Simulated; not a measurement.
Method: DFT PBE, scalar-relativistic, plane waves, PAW. All cells share a 420 eV cutoff and Γ-centred k meshes spaced at most about 0.3 Å⁻¹ (2π included). No spin polarisation.

These are static total energies at zero pressure.

Two relaxed structures of Sn4Se3S:

A.

```
Sn Se S
1.0
     5.94314   -2.10067    0.00000
     5.94314    2.10067    0.00000
    -0.00757    0.00000    8.87856
Sn Se S
4 3 1
Direct
  0.87257 0.87257 0.98391
  0.87300 0.87300 0.48558
  0.12363 0.12363 0.23317
  0.12599 0.12599 0.71586
  0.64242 0.64242 0.01907
  0.35409 0.35409 0.27148
  0.35568 0.35568 0.76873
  0.65470 0.65470 0.52219
```

B.

```
Sn Se S
1.0
     4.44702    0.00000    0.00000
    -0.00579    6.30791    0.00000
    -0.00162   -2.80689    7.92240
Sn Se S
4 3 1
Direct
  0.97225 0.99406 0.06177
  0.44927 0.49916 0.17935
  0.96507 0.99632 0.56158
  0.44766 0.49861 0.69455
  0.54046 0.95903 0.30141
  0.03532 0.53720 0.44648
  0.54145 0.95846 0.80324
  0.04851 0.55715 0.95162
```

Task: Which arrangement of the elements on these sites is preferred, and by what margin?

Result: They are level within the accuracy (under 1 meV/atom apart). The two share one framework of sites and differ in which element sits where. A has space group Cm (No. 8), 27.7 Å³/atom and a gap of 0.75 eV on its mesh; B has space group P1 (No. 1), 27.8 Å³/atom and a gap of 0.72 eV. Counting S or Se atoms around Sn (for each partner element, those within 1.25 times its shortest distance or 1.15 times the sum of covalent radii, where it is the nearest in units of that sum or under 1.3; a plus sign parts groups by distance over the sum of covalent radii; a slash parts the counts of unlike sites), A has Sn 3/3+2 and B has Sn 3+2. In A, around Sn on its first site lie 3 Se at 2.75–2.85 Å and 2 Se at 3.31 Å; around Se on its first site lie 3 Sn at 2.75–2.84 Å; S has 3 Sn at 2.62–2.74 Å; 5 more sites not described. In B, Sn on its first site has 1 S at 2.62 Å, 2 Se at 2.84–2.85 Å and 2 Se at 3.28–3.29 Å; Se on its first site is surrounded by 3 Sn at 2.76–2.84 Å and 2 Sn at 3.28–3.32 Å; S is surrounded by 3 Sn at 2.62–2.73 Å; 5 more sites not described. Origin: A and B, each invented, then shaken at random and relaxed again. The lowest form computed isn't among them: it has space group Pm (No. 6), 27.7 Å³/atom and lies 6 meV/atom below the best shown. Checks on B: phonons real on a 2×1×1 q mesh, imaginary between its points (to 27i cm⁻¹, which can come from the interpolation).

Weakly bound directions are ill-defined at this level, which has no dispersion term (Cm, P1), and this can change margins and order among such cells. Kohn–Sham gaps at this level usually fall short of measured ones. Cells relaxed within their symmetry can be saddle points.
